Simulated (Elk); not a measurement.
Eigenvalues along a path: Hf (fcc type), speed of light × 100

```
Hf
1.0
     0.00000    2.24269    2.24269
     2.24269    0.00000    2.24269
     2.24269    2.24269    0.00000
Hf
1
Cartesian
  0.0000 0.0000 0.0000
```

This is a prototype cell at a chosen volume, and whether it is the ground state is a separate question.

Level of theory: DFT with PBE, non-relativistic, in Elk 11.2.3 (with local patches); a Γ-centred 17×17×17 k mesh, Fermi–Dirac smearing of 0.082 eV, R·Kmax = 7.5, lmax = 8, sphere radii Hf 2.60 bohr, no spin polarisation. all-electron APW+lo with Dirac cores.

This run: fcc, speed of light scaled by 100.

The speed of light is scaled for the sake of the experiment: × 100 is the non-relativistic limit, where spin–orbit splittings vanish.

Elk's basis wasn't converged run by run.

Path points, in fractions of the reciprocal vectors: Γ (0.000, 0.000, 0.000), X (0.500, 0.000, 0.500), U (0.625, 0.250, 0.625), K (0.375, 0.375, 0.750), L (0.500, 0.500, 0.500), W (0.500, 0.250, 0.750). The distance column jumps between branches of the path. Levels in eV from the Fermi level; bands 5 to 17, counted from the lowest band of the run. The gap is zero.

```
# k(1/Å) point b5 b6 b7 b8 b9 b10 b11 b12 b13 b14 b15 b16 b17
0.000 Γ -17.20 -17.20 -17.20 -17.20 -17.16 -17.16 -17.16 -5.39 0.96 0.96 0.96 3.65 3.65
0.200 - -17.20 -17.20 -17.20 -17.20 -17.16 -17.16 -17.16 -5.16 0.70 1.11 1.11 3.31 3.73
0.400 - -17.20 -17.20 -17.19 -17.19 -17.17 -17.16 -17.16 -4.53 0.06 1.54 1.54 2.50 3.97
0.600 - -17.20 -17.19 -17.19 -17.19 -17.17 -17.17 -17.17 -3.67 -0.70 1.61 2.25 2.25 4.34
0.800 - -17.19 -17.19 -17.19 -17.18 -17.18 -17.18 -17.18 -2.97 -1.41 1.23 3.22 3.22 4.79
1.001 - -17.19 -17.19 -17.18 -17.18 -17.18 -17.18 -17.16 -2.87 -1.95 1.81 4.41 4.41 5.24
1.201 - -17.20 -17.18 -17.18 -17.18 -17.18 -17.18 -17.16 -3.08 -2.30 2.84 5.56 5.62 5.62
1.401 X -17.20 -17.19 -17.19 -17.18 -17.18 -17.18 -17.16 -3.19 -2.42 3.36 5.69 6.28 6.28
1.566 - -17.20 -17.19 -17.18 -17.18 -17.18 -17.18 -17.16 -3.06 -2.30 2.87 5.29 6.17 6.91
1.731 - -17.19 -17.19 -17.18 -17.18 -17.18 -17.18 -17.16 -2.73 -1.95 1.95 4.45 5.84 8.23
1.896 U -17.20 -17.20 -17.19 -17.18 -17.18 -17.17 -17.16 -2.27 -1.47 1.07 3.58 5.32 8.02
2.754 K -17.20 -17.20 -17.19 -17.18 -17.18 -17.17 -17.16 -2.27 -1.47 1.07 3.58 5.32 8.02
2.940 - -17.20 -17.19 -17.19 -17.18 -17.18 -17.17 -17.16 -1.66 -1.07 0.27 2.80 4.61 7.55
3.125 - -17.20 -17.19 -17.19 -17.19 -17.18 -17.17 -17.16 -1.41 -0.74 -0.26 2.30 3.83 7.46
3.311 - -17.20 -17.19 -17.19 -17.18 -17.18 -17.17 -17.16 -2.03 -0.49 0.00 2.10 3.06 6.71
3.497 - -17.20 -17.19 -17.18 -17.18 -17.18 -17.17 -17.16 -2.92 -0.44 0.73 2.18 2.35 5.41
3.683 - -17.20 -17.20 -17.19 -17.19 -17.18 -17.17 -17.16 -3.85 -0.14 1.23 1.76 2.52 4.27
3.868 - -17.20 -17.20 -17.19 -17.19 -17.17 -17.16 -17.16 -4.65 0.32 1.30 1.32 3.00 3.72
4.054 - -17.20 -17.20 -17.20 -17.20 -17.16 -17.16 -17.16 -5.19 0.77 1.05 1.08 3.46 3.64
4.240 Γ -17.20 -17.20 -17.20 -17.20 -17.16 -17.16 -17.16 -5.39 0.96 0.96 0.96 3.65 3.65
4.442 - -17.20 -17.20 -17.20 -17.20 -17.16 -17.16 -17.16 -5.16 0.75 1.07 1.07 3.54 3.54
4.644 - -17.20 -17.20 -17.19 -17.19 -17.17 -17.17 -17.16 -4.54 0.30 1.30 1.30 3.38 3.38
4.846 - -17.21 -17.19 -17.19 -17.18 -17.18 -17.18 -17.16 -3.74 0.01 1.32 1.32 3.66 3.66
5.048 - -17.21 -17.19 -17.19 -17.18 -17.18 -17.18 -17.16 -3.19 0.24 1.08 1.08 4.44 4.44
5.251 - -17.21 -17.20 -17.20 -17.17 -17.17 -17.17 -17.16 -3.03 0.85 0.85 0.96 5.30 5.30
5.453 L -17.21 -17.20 -17.20 -17.17 -17.17 -17.17 -17.16 -3.02 0.76 0.76 1.36 5.67 5.67
5.618 - -17.21 -17.20 -17.20 -17.17 -17.17 -17.17 -17.16 -2.87 0.43 0.91 1.28 5.62 5.97
5.783 - -17.21 -17.20 -17.20 -17.17 -17.17 -17.16 -17.16 -2.44 -0.22 0.93 1.34 5.47 6.71
5.948 - -17.20 -17.20 -17.19 -17.18 -17.17 -17.17 -17.16 -1.84 -0.88 0.45 1.98 5.25 7.66
6.113 - -17.20 -17.19 -17.19 -17.18 -17.18 -17.18 -17.16 -1.42 -1.19 0.00 2.56 5.28 8.64
6.278 - -17.19 -17.19 -17.18 -17.18 -17.18 -17.18 -17.16 -1.76 -0.64 -0.31 2.68 5.85 9.46
6.443 W -17.19 -17.19 -17.18 -17.18 -17.18 -17.18 -17.16 -1.88 -0.41 -0.41 2.61 6.32 9.82
6.618 - -17.19 -17.19 -17.19 -17.18 -17.18 -17.18 -17.16 -2.14 -1.26 0.60 3.08 6.30 9.01
6.794 - -17.20 -17.19 -17.19 -17.18 -17.18 -17.18 -17.16 -2.64 -1.89 1.72 4.14 6.29 7.96
6.969 - -17.20 -17.19 -17.19 -17.18 -17.18 -17.18 -17.16 -3.04 -2.29 2.80 5.22 6.28 6.86
7.144 X -17.20 -17.19 -17.19 -17.18 -17.18 -17.18 -17.16 -3.19 -2.42 3.36 5.69 6.28 6.28
```

The Elk run behind this took 43 s of wall time on one thread of Arm Neoverse V1. Command: `OMP_NUM_THREADS=1 elk`. The host was shared, so the time is rough.
